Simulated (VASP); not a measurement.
A run of VASP 6.6.1 is set up as follows.

The input POSCAR:

```
Ru
1.0
    1.6398700866      0.9467794359      3.0409424665
   -1.6398700866      0.9467794359      3.0409424665
    0.0000000000     -1.8935588719      3.0409424665
Ru
2
Direct
    0.2275400000      0.2275400000      0.2275400000
    0.7724600000      0.7724600000      0.7724600000
```

Contents of INCAR.step1:

```
SYSTEM = Ru
ALGO = Normal
EDIFF = 1E-4
ENCUT = 520
GGA = PE
ISMEAR = 0
LASPH = .True.
LCHARG = .False.
LREAL = .False.
LWAVE = .True.
NBANDS = 21
NELM = 100
PREC = Accurate
SIGMA = 0.1
```

The input INCAR.step2:

```
SYSTEM = Ru
ALGO = Normal
EDIFF = 1E-6
ENCUT = 520
ISIF = 2
ISMEAR = 0
ISTART = 1
LASPH = .True.
LCHARG = .False.
LMIXTAU = .True.
LREAL = .False.
LWAVE = .False.
METAGGA = R2SCAN
NBANDS = 21
NELM = 100
PREC = Accurate
SIGMA = 0.1
```

KPOINTS

```
k-points
0
Gamma
  6 6 6
  0 0 0
```

Potentials or basis: VASP PAW PBE potentials, release 64 (Ru_pv).

Launch:

```console
$ cat potpaw_PBE.64/Ru_pv/POTCAR > POTCAR
$ cp INCAR.step1 INCAR
$ mpirun -np 1 vasp_std > vasp.out
$ cp INCAR.step2 INCAR
$ mpirun -np 1 vasp_std > vasp.out
```

Question: Predict the largest force.

Answer: 3.677 eV/Å.

Question: What does it give for the band gap on the k mesh?

Answer: None (metal or under the smearing width).

Question: Estimate the pressure.

Answer: 56.1 GPa.

Forces in eV/Å, atoms in the order of the input:
```
Ru   0.000  0.000  3.677
Ru   0.000  0.000 -3.677
```

Caveat: the k mesh is coarse (spacing up to 0.39 Å⁻¹), so the values aren't converged; the pressure on the cell as given is tens of GPa; the PAW data sets were made with another functional, which shifts forces and pressure a little.

Time and hardware: the r2SCAN single point behind this (2 atoms in its input) took 48 s on one MPI rank of Intel Xeon 6975P-C (Granite Rapids). The host was shared, so the time is rough.
